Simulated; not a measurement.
# O-17 NMR of the central transition in K₃HS₂O₈

Cell: a diffraction structure from the COD whose atoms were relaxed with PBE, the cell held.

Space group C2/c (No. 15); a = 14.7008, b = 5.6810, c = 9.7776 Å, β = 103.05°.

```
site  Wyckoff  site symmetry       x       y       z
  K1       4e              2  0.5000  0.7481  0.7500
  K3       8f              1  0.3082  0.2704  0.8480
   H       4b             -1  0.5000  0.0000  0.5000
   S       8f              1  0.3835  0.2249  0.5371
 O13       8f              1  0.3450  0.0182  0.5975
 O17       8f              1  0.8707  0.9462  0.6095
 O21       8f              1  0.3466  0.2402  0.3830
 O25       8f              1  0.4908  0.1828  0.5603
```

One atom of each set is listed; the run and its k-mesh use a cell of 28 atoms with edges of 7.88, 7.88, 9.78 Å.

The numbers come from a DFT calculation (PBE, plane waves and PAW, scalar-relativistic, 550 eV cutoff, Γ-centred 4×4×2 k-points, Fermi–Dirac smearing 0.02 eV).

O-17 has I = 5/2 and Q = -25.58 mb (Pyykkö 2018); at 35.2 T its Larmor frequency is ν₀ = 203.3 MHz. Only the quadrupole interaction is simulated: positions count from each site's isotropic chemical shift, and J coupling is left out, as are shift anisotropy and dipolar coupling, which fast spinning averages.

Task: Give C_Q, η, the quadrupolar product P_Q = |C_Q|(1 + η²/3)^½, the second-order isotropic shift and the breadth of the pattern (fast magic-angle spinning) for each O site.

Result: 

```tsv
site	first shell	C_Q (MHz)	η	P_Q (MHz)	δ_QIS (ppm)	breadth (kHz)
O13	1 S at 1.48 Å; also 4 K at 2.81–2.99 Å	-8.15	0.05	8.16	-9.66	4.28
O17	1 S at 1.48 Å; also 4 K at 2.69–3.31 Å	-8.11	0.03	8.11	-9.55	4.21
O21	1 S at 1.48 Å; also 4 K at 2.82–2.96 Å	-8.17	0.04	8.17	-9.70	4.29
O25	1 H at 1.22 Å, 1 S at 1.56 Å, angle 106°; also 3 K at 2.93–3.09 Å	-8.37	0.58	8.83	-11.3	5.33
```

δ_QIS = −(ν_Q²/30ν₀²)[I(I+1) − 3/4](1 + η²/3) × 10⁶ ppm with ν_Q = 3|C_Q|/[2I(2I−1)]; it falls as 1/B₀² in ppm, and the breadth as 1/B₀ in kHz.

At O13, O17 and O21 V_zz points along its bond to S (within 1°) in each case. At O25 V_zz points along the longer of its two bonds, to S (within 11°).

Time and hardware: the run behind this (28 atoms in its input) took 98 s of wall time on one thread of Arm Neoverse V2. The command was `dft run input.yaml --threads 1 --pin off --max-ram 3072MiB --backend cpu --events-out ev --progress --plain --runs-dir out`. The host was shared, so the time is rough. The program was a development build.
